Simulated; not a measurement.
## Cr, omega (AlB2-type): geometry optimisation

Computed with an electronic-structure code, DFT, PBE, plane waves (420 eV) with PAW, scalar-relativistic.

k-point mesh 9×9×13, Fermi-Dirac smearing 0.05 eV, starting moments 1.50 ×3 μB. Cell and atoms relax.

Starting structure:

```yaml
crystal:
  lattice:
    - [4.0770582338, 0.0, 0.0]
    - [-2.0385291169, 3.5308360031, 0.0]
    - [0.0, 0.0, 2.4992366973]
  atoms:
    - { symbol: Cr, position: [0.0, 0.0, 0.0], spin: 1.5 }
    - { symbol: Cr, position: [0.3333333333, 0.6666666667, 0.5], spin: 1.5 }
    - { symbol: Cr, position: [0.6666666667, 0.3333333333, 0.5], spin: 1.5 }
hamiltonian:
  xc: pbe
  pseudopotentials:
    kind: paw
    paw:
      Cr: "pseudopotentials/Cr.paw"
basis:
  ecutwfc: 420
  fft_grid_basis: typed
kpoints:
  mp_grid: { grid: [9, 9, 13], shift: [0, 0, 0] }
magnetization:
  spin_polarized: true
scf:
  occupations: { method: fermi_dirac, width: 0.05 }
relax:
  max_steps: 60
  f_tol: 0.01
  cell: {}
output:
  write_density: true
  write_potential: true
  elf: true
  volumetric_format: npy
```

Task: What cell does the relaxation end in?

Result: P6/mmm with a = 4.235 Å, c = 2.286 Å (c/a = 0.540); 11.84 Å³ per atom against 11.99 at the start (-1.3 %).

Task: How much energy does the relaxation gain?

Result: 118.6 meV per atom.

Task: Which magnetic state does it end in?

Result: non-magnetic.

Timing: the PBE relaxation behind this (3 atoms in its input) took 4 min (wall time) on one thread of Intel Xeon Platinum 8259CL (Skylake/Cascade Lake). Launch command: `dft run input.yaml --threads 1 --pin off --max-ram 3584MiB --backend cpu --events-out ev --progress --plain --runs-dir out`. The host was shared with other jobs. The program was a development build.
